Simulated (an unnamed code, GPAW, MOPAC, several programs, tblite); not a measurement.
# What cheap methods get right for WS2 (a single layer)

Aim: run WS2 as a single layer in vacuum through methods of unlike cost and see what each gets.

Method: no spin polarisation, static lattice; gaps from single points on the cell relaxed beforehand with r²SCAN, in MOPAC, tblite, GPAW, the unnamed code (versions at each run).

### Step 1. The starting structure

Symmetry: P-6m2, No. 187, hexagonal system. Conventional cell: a = 3.180 Å, b = 3.180 Å, c = 30.833 Å, α = 90.00°, β = 90.00°, γ = 120.00°. Around W (site symmetry -6m2) lie 6 S at 2.41 Å. Around S (site symmetry 3m) lie 3 W at 2.41 Å.

As a file:

```cif
data_structure
_symmetry_space_group_name_H-M 'P-6m2'
_symmetry_Int_Tables_number 187
_cell_length_a 3.1803
_cell_length_b 3.1803
_cell_length_c 30.8326
_cell_angle_alpha 90.000
_cell_angle_beta 90.000
_cell_angle_gamma 120.000
_cell_volume 270.07
loop_
_atom_site_label
_atom_site_type_symbol
_atom_site_symmetry_multiplicity
_atom_site_Wyckoff_symbol
_atom_site_fract_x
_atom_site_fract_y
_atom_site_fract_z
_atom_site_occupancy
W1 W 1 c 0.33333 0.66667 0.00000 1
S1 S 2 i 0.66667 0.33333 0.05058 1
```

The cell holds a single layer (2H monolayer) with vacuum along c; the form is built, and need not be the compound's stable one.

**Question.** The methods are PM7, GFN1-xTB (tblite), GFN2-xTB (tblite), PBE/single-zeta, coarse PBE, GLLB-SC, PBE, r2SCAN. What gap does r2SCAN give on this cell, and which other methods (full PBE left aside) come nearest to r2SCAN and farthest in gap?

| quantity | value |
| --- | --- |
| r2SCAN | gap 1.90 eV |
| gap: nearest and farthest of the other methods | coarse PBE (-0.11 eV), PM7 (+3.47 eV) |

**Reading.** Among the 6 methods compared for the gap (full PBE left aside), coarse PBE is nearest to r2SCAN and PM7 farthest. A minimal basis or a coarse cutoff and mesh shifts results by its own error, so closeness to r2SCAN can be chance. Cluster runs see only the k-points that fold onto the zone centre, so their gaps can miss the band edges. GLLB-SC is compared with its derivative discontinuity added. CPU times on this cell: r2SCAN (38 s). r2SCAN is a yardstick, not the truth: it usually gives gaps below the measured ones. Spin-orbit coupling is left out throughout.

Hardware used for the timed runs behind this: 1 to 2 threads of Arm Neoverse V1. The hosts were shared with other jobs. The unnamed code was a development build.
